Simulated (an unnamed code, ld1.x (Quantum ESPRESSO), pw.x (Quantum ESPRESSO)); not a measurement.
# Equation-of-state test of one ultrasoft potential (strontium)

ld1.x (Quantum ESPRESSO) 7.5 input, shortened:

```
&input
   title='Sr', zed=38., rel=1, dft='PBE', iswitch=3,
   config='[Kr] 4d0 5s2 5p0'
 /
 &inputp
   pseudotype=3, tm=.true., lloc=-2, rcloc=2.20,
   nlcc=.false.,
   which_augfun='PSQ', rmatch_augfun_nc=.true.
 /
6
4S  1  0   2.00   0.00  1.75  1.95  0.0
5S  2  0   2.00   0.00  1.75  1.95  0.0
4P  2  1   6.00   0.00  2.30  2.45  0.0
5P  3  1   0.00   0.00  2.30  2.45  0.0
4D  3  2   0.00   0.00  2.30  3.10  0.0
4D  3  2   0.00   0.75  2.30  3.10  0.0
 &test
   configts(1)='4s2 4p6 4d0 5s2 5p0'
 /
```

Atomic tests: cutoffs needed: 15 Ry and 25 Ry (the cutoffs (Ry, on a coarse ladder) from which the occupation-weighted sum of valence levels, in a spherical-Bessel basis at the reference potential, stays within 10 and 1 mRy of its value at 400 Ry); ghost test: no extra level below or beside the all-electron valence levels (s, p, d, f tested) (spherical-Bessel basis up to 400 Ry, 20 bohr box); largest excitation error: -249 meV (all-electron minus pseudo) for 4s1 4p6 4d0 5s2 5p0, out of 7 test configurations.

Crystal test: bcc Sr in pw.x 7.5, no spin, 10³ k-points, Fermi–Dirac smearing 0.01 Ry, cutoffs 40/320 Ry. The reference is all-electron LAPW (unnamed code) with the same functional, mesh and smearing; V0 and B0 come from Birch–Murnaghan fits to the pressures at five volumes. Errors are pseudo minus all-electron; Δ is the rms difference of the E(V) curves that follow from these fits, minima aligned, over ±6 % about the mean V0. Mesh and smearing are coarse, so the numbers serve the comparison and aren't converged zero-temperature values; the lattice is a test structure that the element need not adopt.

All-electron: a0 = 4.780 Å (V0 = 54.61 Å³/atom), B0 = 11.4 GPa.

How far does the potential miss the all-electron equation of state?

mean pressure error (GPa): -0.02; a0 (Å): 4.778; a0 error (%): -0.05; B0 error (%): -0.0; Δ (meV/atom): 0.2.

```csv
V (Å³/atom),P all-electron (GPa),P pseudo (GPa)
51.857,0.64,0.62
53.221,0.31,0.29
54.586,0.01,-0.01
55.951,-0.27,-0.28
57.315,-0.51,-0.53
```

At the middle volume, how do free energy and pressure move when the wave cutoff is lowered (ecutrho held at 320 Ry)?

```csv
cutoff (Ry),shift of F (meV/atom),shift of P (GPa)
18,+56.2,-0.48
24,+9.3,-0.10
32,+2.6,-0.02
```

Input at the middle volume:

```
&control
  calculation='scf', prefix='x', pseudo_dir='./', outdir='./tmp', tstress=.true., disk_io='low'
/
&system
  ibrav=0, nat=1, ntyp=1, ecutwfc=40, ecutrho=320, nbnd=12,
  occupations='smearing', smearing='fd', degauss=0.01
/
&electrons
  conv_thr=1e-09, mixing_beta=0.4, electron_maxstep=70
/
ATOMIC_SPECIES
Sr 1.0 Sr.UPF
CELL_PARAMETERS angstrom
  -2.38968373 2.38968373 2.38968373
  2.38968373 -2.38968373 2.38968373
  2.38968373 2.38968373 -2.38968373
ATOMIC_POSITIONS crystal
Sr 0.0000 0.0000 0.0000
K_POINTS automatic
10 10 10 0 0 0
```

```bash
pw.x < Sr.scf.in > Sr.scf.out
```

Lines of the output:

```
Message from routine setup:
     using ibrav=0 with symmetry is DISCOURAGED, use correct ibrav instead
     lattice parameter (alat)  =       7.8217  a.u.
     unit-cell volume          =     368.3646 (a.u.)^3
     number of electrons       =        10.00
     number of Kohn-Sham states=           12
     kinetic-energy cutoff     =      40.0000  Ry
     charge density cutoff     =     320.0000  Ry
     scf convergence threshold =      1.0E-09
     Exchange-correlation= PBE
     number of k points=    47  Fermi-Dirac smearing, width (Ry)=  0.0100
     iteration #  1     ecut=    40.00 Ry     beta= 0.40
     total energy              =     -62.32387626 Ry
     estimated scf accuracy    <       0.00244451 Ry
     iteration #  2     ecut=    40.00 Ry     beta= 0.40
     total energy              =     -62.32404673 Ry
     estimated scf accuracy    <       0.00070499 Ry
     iteration #  3     ecut=    40.00 Ry     beta= 0.40
     total energy              =     -62.32418360 Ry
     estimated scf accuracy    <       0.00006619 Ry
     iteration #  4     ecut=    40.00 Ry     beta= 0.40
     total energy              =     -62.32424923 Ry
     estimated scf accuracy    <       0.00004241 Ry
     iteration #  5     ecut=    40.00 Ry     beta= 0.40
     total energy              =     -62.32417337 Ry
     estimated scf accuracy    <       0.00044163 Ry
     iteration #  6     ecut=    40.00 Ry     beta= 0.40
     total energy              =     -62.32420659 Ry
     estimated scf accuracy    <       0.00000026 Ry
     iteration #  7     ecut=    40.00 Ry     beta= 0.40
     total energy              =     -62.32420656 Ry
     estimated scf accuracy    <       0.00000080 Ry
     iteration #  8     ecut=    40.00 Ry     beta= 0.40
     total energy              =     -62.32420661 Ry
     estimated scf accuracy    <          3.1E-09 Ry
     iteration #  9     ecut=    40.00 Ry     beta= 0.40
     total energy              =     -62.32420662 Ry
     estimated scf accuracy    <       0.00000001 Ry
     iteration # 10     ecut=    40.00 Ry     beta= 0.40
     total energy              =     -62.32420662 Ry
     estimated scf accuracy    <          2.6E-09 Ry
     iteration # 11     ecut=    40.00 Ry     beta= 0.40
     total energy              =     -62.32420662 Ry
     estimated scf accuracy    <          1.1E-09 Ry
     iteration # 12     ecut=    40.00 Ry     beta= 0.40
     total energy              =     -62.32420662 Ry
     estimated scf accuracy    <          1.2E-09 Ry
     iteration # 13     ecut=    40.00 Ry     beta= 0.40
     the Fermi energy is     5.0486 ev
!    total energy              =     -62.32420662 Ry
     estimated scf accuracy    <          5.1E-10 Ry
     smearing contrib. (-TS)   =      -0.00605571 Ry
     The total energy is F=E-TS. E is the sum of the following terms:
     one-electron contribution =     -27.99268345 Ry
     hartree contribution      =      14.55462615 Ry
     xc contribution           =      -8.58607096 Ry
     ewald contribution        =     -40.29402265 Ry
     convergence has been achieved in  13 iterations
          total   stress  (Ry/bohr**3)                   (kbar)     P=       -0.14
```

The run at the middle volume (47 k-points, 13 iterations) took about 18 s on one core of a shared host (Neoverse-V1, 32 threads, 247 GiB, load 40).
